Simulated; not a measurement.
ThCr2Si2-type LuNi2Si2

Method: PBE, scalar-relativistic; collinear spin; PAW, 420 eV, Γ-centred 10×10×10 mesh, 0.05 eV Gaussian smearing; PAW files: the program's generated set soft_2.

```
Lu Ni Si
1.0
    -1.95858    1.95858    4.75421
     1.95858   -1.95858    4.75421
     1.95858    1.95858   -4.75421
Lu Ni Si
1 2 2
Cartesian
  0.0000 0.0000 0.0000
  0.0000 1.9586 2.3771
  1.9586 0.0000 2.3771
  0.0000 0.0000 3.5665
  0.0000 0.0000 5.9419
```

The start was a prototype's sites filled with these elements; the Crystallography Open Database holds the compound in this structure.

Magnetic state: non-magnetic, site spin moments none.

The cell has space group I4/mmm (read at 0.01 Å). In it the stress is 0.03, 0.03, 0.00, 0.00, 0.00, 0.00 GPa and the largest force component 0.003 eV/Å. Each change below starts from this cell, without further relaxation. Stress is in GPa, positive in compression, in the order xx, yy, zz, yz, xz, xy; energies are counted from the cell above and are free energies with the smearing's entropy, which match forces and stress in a metal.

Question: What happens when atom 2 (Ni) is moved by 0.05 Å along x?

Answer: The energy changes by 11.0 meV per cell, and the force on it along the shift is -0.440 eV/Å (−F/u = 8.80 eV/Å²). Stress: 0.19, 0.04, 0.07, 0.00, -0.81, 0.00.
| atom | Fx (eV/Å) | Fy | Fz |
| --- | --- | --- | --- |
| Lu1 | 0.030 | 0.000 | 0.002 |
| Ni2 | -0.440 | 0.000 | 0.027 |
| Ni3 | 0.042 | 0.000 | -0.001 |
| Si4 | 0.019 | 0.000 | 0.001 |
| Si5 | 0.349 | 0.000 | -0.029 |
In a harmonic crystal the energy would rise by −½F·u = ½ × 8.80 × 0.05² eV = 11.0 meV, which matches.

Question: One atom was moved along a Cartesian axis, and these forces appeared. Which atom, and about how far?
```tsv
atom	Fx (eV/Å)	Fy	Fz
Lu1	0.000	0.000	-0.718
Ni2	0.000	0.000	0.218
Ni3	0.000	0.000	0.218
Si4	0.000	0.000	0.158
Si5	0.000	0.000	0.125
```

Answer: Atom 1 (Lu) is moved by 0.12 Å along z; the energy changes by 43.0 meV per cell.

Question: What stress follows from an engineering strain of -2 % in xx, atoms carried along?

Answer: 5.59, 1.49, 2.15, 0.00, 0.00, 0.00 GPa; the energy changes by 25.0 meV per cell.
| atom | Fx (eV/Å) | Fy | Fz |
| --- | --- | --- | --- |
| Lu1 | 0.000 | 0.000 | 0.000 |
| Ni2 | 0.000 | 0.000 | 0.123 |
| Ni3 | 0.000 | 0.000 | -0.123 |
| Si4 | 0.000 | 0.000 | 0.184 |
| Si5 | 0.000 | 0.000 | -0.184 |
The change of the stress over the strain gives a clamped-atom stiffness of about 278 GPa for this component, a secant value that lies under the elastic constant in tension and over it in compression, by several per cent for each per cent of strain.
In a harmonic crystal the energy would rise by V(½Cε² − σ₀ε), with σ₀ the stress of the unstrained cell, = 25.6 meV, which matches.

Question: What stress follows from an engineering strain of 2 % in yy, atoms carried along?

Answer: -1.25, -4.92, -1.75, 0.00, 0.00, 0.00 GPa; the energy changes by 22.7 meV per cell.
```
atom  Fx (eV/Å)     Fy      Fz
 Lu1      0.000  0.000   0.000
 Ni2      0.000  0.000   0.096
 Ni3      0.000  0.000  -0.096
 Si4      0.000  0.000  -0.154
 Si5      0.000  0.000   0.154
```
The change of the stress over the strain gives a clamped-atom stiffness of about 247 GPa for this component, a secant value that lies under the elastic constant in tension and over it in compression, by several per cent for each per cent of strain.
In a harmonic crystal the energy would rise by V(½Cε² − σ₀ε), with σ₀ the stress of the unstrained cell, = 22.3 meV, which matches.

For elements this heavy, spin–orbit coupling would shift levels and gaps; it isn't included here.

The response is governed by the Ni–Si framework. When Ni shifts along x, most of the balancing force falls on Si5 (0.349 eV/Å) and very little on Si4 (0.019 eV/Å). The shift stretches and compresses the bonds to Si5, whereas those to Si4 lie perpendicular to it and are only bent. The small force on the other Ni suggests that direct Ni–Ni coupling matters much less than Ni 3d–Si 3p covalency. Displaced Lu instead spreads its reaction over both Ni and Si, as expected for a large electropositive cation in a cage.

In-plane compression drives the two Si atoms towards each other, away from the Ni layers, and tension reverses this. Since x and y are equivalent in the tetragonal cell, the gap between 278 and 247 GPa reflects anharmonicity, not in-plane anisotropy. Letting the atoms follow these internal forces would lower the axial stiffness. The positive curvatures found for single-atom shifts don't establish dynamical stability across the Brillouin zone.

Run times: 5 timed runs behind this (inputs of 5 atoms) took 33 s to 1.8 min of wall time each (median 48 s), on 4 threads of Arm Neoverse V1. Launch command: `dft run input.yaml --threads 4 --pin off --max-ram 8192MiB --backend cpu --events-out ev --progress --plain --runs-dir out`. The hosts were shared with other jobs. The program was a development build.
